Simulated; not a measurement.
The elements of this relaxed trial crystal are hidden behind letters.

```
lattice vectors (Å)
  -2.9121    2.9121    5.8473
   2.9121   -2.9121    5.8473
   2.9121    2.9121   -5.8473
fractional positions
X 0.0000 0.0000 0.0000
Z 0.7500 0.2500 0.5000
Z 0.2500 0.7500 0.5000
Z 0.5000 0.5000 0.0000
Q 0.5000 0.0000 0.5000
Q 0.0000 0.5000 0.5000
Q 0.2557 0.2557 0.0000
Q 0.7443 0.7443 0.0000
```

All numbers below come from DFT PBE, scalar-relativistic, plane waves, PAW. The final run on the 8-atom cell used 420 eV, a Γ-centred 10×10×10 mesh, 0.10 eV smearing and no spin polarisation.

- Space group: I4/mmm (No. 139)
- Conventional cell: a = 5.824 Å, c = 11.695 Å
- Volume per atom: 24.79 Å³
- Density: 6.12 g/cm³
- Formation energy: −0.31 eV/atom
- Gap on the 10×10×10 mesh of the 8-atom cell: 0 eV (a metal)

Energies are uncorrected and count from the elements' standard states at the same level.

Q: X is an s-block element of period 3, Z is a d-block element of period 4 and Q is a p-block element of period 5. Which elements are they?

A: X = Mg, Z = Zn, Q = Te, so the formula is MgZn3Te4. Density times volume gives a mean mass of 6.12 × 24.79/1.6605 = 91.4 u per atom, and this set has 91.4 u. Among the elements that the hints allow, noble gases aside, only these give it. Mg has 6 Te at 2.91–2.99 Å; around Zn on a site of symmetry -4m2 lie 6 Te at 2.91–2.92 Å; Te on a site of symmetry mmm has 2 Mg at 2.91 Å and 4 Zn at 2.91–2.92 Å; 2 more sites not described.

Spin–orbit coupling, which can matter for Te, is left out. A structure relaxed within its symmetry needn't be a true minimum. Another cell of MgZn3Te4 relaxed alike, in P-4m2, lies 250 meV/atom lower, so this cell isn't the stable form at this level.

Wall time of the runs with 8 atoms in the input, where recorded: PBE single point, 24 s; PBE cell relaxation (2 runs), 4.1 to 12 min each. They ran on one thread of Intel Xeon at 2.5 GHz (Skylake/Cascade Lake). Launch command: `dft run input.yaml --threads 1 --pin off --max-ram 2560MiB --backend cpu --events-out ev --progress --plain --runs-dir out`. This isn't a like-for-like benchmark. The hosts were shared with other jobs. The program was a development build.
